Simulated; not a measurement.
Is this Ta2Be structure a true minimum?

The cell was found from a structure generator's guess, not taken from experiment.

The calculation used an electronic-structure code, DFT PBE, scalar-relativistic, plane waves, PAW. Settings: cutoff 420 eV, Γ-centred mesh 12×12×18 on the computed 3-atom cell, Gaussian smearing of 0.10 eV; no spin polarisation.

The cell below (3 atoms, space group P-3m1 (No. 164)) is relaxed within its symmetry.

```yaml
crystal:
  lattice:
    - [4.51545, 0.00000, 0.00000]
    - [-2.25773, 3.91050, 0.00000]
    - [0.00000, 0.00000, 2.70316]
  atoms:
    - { symbol: Ta, position: [0.33333, 0.66667, 0.70593] }
    - { symbol: Ta, position: [0.66667, 0.33333, 0.29407] }
    - { symbol: Be, position: [0.00000, 0.00000, 0.00000] }
```

For the test a repeat of it with 6 atoms (edges 2.70, 4.52, 7.82 Å) was strained at random (σ = 1.5 % a component), the atoms were moved at random (σ = 0.05 Å), and all was relaxed again on a coarse 8×6×4 mesh (in the run’s order of axes) with 0.20 eV smearing, with no symmetry imposed.

Spin–orbit coupling, which can matter for Ta, is left out.

**Question.** What happens?

**Answer.** It returns, within 1 meV/atom of the unmoved cell on that mesh and with the same symmetry when read at 0.1 Å (P-1 at 0.01 Å, so small strains and shifts remain). No instability shows in this cell; modes of other wave vectors, which need another repeat, aren't tested.

Wall time of the runs, where recorded: PBE single point (6 atoms), 22 s; PBE cell relaxation (2 runs, 3 to 6 atoms), 2.4 to 4.8 min each. They ran on one thread of Arm Neoverse N1. The times give a sense of scale, and aren't a controlled comparison. The hosts were shared, so the times are rough. The program was a development build.
